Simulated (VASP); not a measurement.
Runs of VASP 6.6.1 on TaSe2. The cell holds a sheet with vacuum, 3 atoms: a = 3.394 Å, b = 3.394 Å, c = 19.340 Å, α = 90.00°, β = 90.00°, γ = 120.00°. The cell was built by a generator and needn't be a form met in nature.

```csv
task,level,spin,cell,k mesh,cutoff (eV),dipole correction,grid for exact exchange (PRECFOCK),exchange at q = 0,screening parameter,gap on the mesh (eV),largest force (eV/Å),work function (eV)
work function,PBEsol,"non-collinear, zero start, SOC","P-6m2, 64.32 Å³/atom",12 × 12 × 1,520,yes,-,-,-,-,(a),5.37
work function,PBEsol,off,"P-6m2, 64.32 Å³/atom",12 × 12 × 1,520,yes,-,-,-,none,(b),5.41
work function,PBE0,off,"P-6m2, 64.32 Å³/atom",6 × 6 × 1,520,yes,Fast,default,-,none,0.03,5.30
work function,HSE06,off,"P-6m2, 64.32 Å³/atom",6 × 6 × 1,520,yes,Fast,-,0.2 1/A,none,0.05,5.42
relaxation of cell and atoms,PBEsol+D3(BJ),off,relaxed,12 × 12 × 1,600,no,-,-,-,none,-,-
```

Alike in all rows: potentials or basis VASP PAW PBE potentials, release 64 (Se, Ta_pv); smearing gaussian 0.08 eV.

Question: Fill in the values left out.

Answer: (a) 0.10; (b) 0.06.

Caveats: the PAW data sets were made with another functional, which shifts forces and pressure a little.

A k mesh can miss the band edges, and rows without SOC leave out spin-orbit coupling on Se, Ta.

A gap of «none» marks a metal or a gap under the smearing width.

Timing: 5 timed runs behind this took 27 s to 2.5 min of wall time each (median 2 min), on 4 MPI ranks of Intel Xeon Platinum 8488C (Sapphire Rapids). Among them: PBEsol+D3(BJ) cell relaxation, 1.8 min. Launch command of the longest: `mpirun -np 4 vasp_ncl > vasp.out`. The hosts were shared with other jobs, which can slow a run.
